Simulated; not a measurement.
The system is CuO.

```
Cu O
1.0
     3.17550    0.00000    0.00000
     0.00000    3.17550    0.00000
     0.00000    0.00000    4.64953
Cu O
2 2
Direct
  0.00000 0.00000 0.00000
  0.50000 0.50000 0.00000
  0.50000 0.00000 0.26700
  0.00000 0.50000 0.73300
```

The cell was built by a generator and needn't be a form met in nature.

Base run:

- Program: an electronic-structure code
- Functional: RPBE
- Potentials or basis: built-in PAW
- Cutoff: 420 eV (not typed: the program's choice for these potentials)
- k mesh: 8 × 8 × 6
- Occupations: fermi-dirac, width 0.05 eV
- Spin: no spin polarisation

Its results: band gap on the k mesh none (metal or under the smearing width); pressure 21.5 GPa; largest force 0.682 eV/Å.

Task: After a change of settings the same cell gave: band gap on the k mesh none (metal or under the smearing width); pressure 3.9 GPa; largest force 1.702 eV/Å. Which change was it?
A. functional from RPBE to PBE; cutoff from 420 eV (not typed: the program's choice for these potentials) to 300 eV
B. functional from RPBE to PBE; k mesh from 8 × 8 × 6 to 11 × 11 × 8
C. functional from RPBE to PBE
D. functional from RPBE to LDA

Result: D.

LDA binds more tightly than RPBE, so the same cell stands under less pressure.

Caveats: the run has no spin polarisation; semilocal functionals often make such compounds metallic where correlation or magnetic order opens a gap, which also shifts bond lengths; the PAW data sets come from PBE, with cores solved anew for the run's functional, which leaves a small shift of forces and pressure; so large a pressure means that the cell lies far from this level's equilibrium, or that cutoff or potentials fall short (some runs); forces of over 1 eV/Å show positions far from the minimum, so gaps and moduli don't describe the material at rest (some runs).

Cost: 9 timed runs behind this (inputs of 4 atoms) took 0.59 to 13 s of wall time each (median 5 s), on 2 threads of Arm Neoverse V1 or Arm Neoverse V2. Of these: PBE single point (3 runs), 0.59 to 3.3 s each; RPBE band structure, 5 s; PBE band structure, 5.4 s; PBE+U band structure, 8 s. Launch command: `dft run input.yaml --threads 2 --pin off --max-ram 5632MiB --backend cpu --events-out ev --progress --plain --runs-dir out`. Each time covers all that its run computed. The hosts were shared with other jobs. The program was a development build.
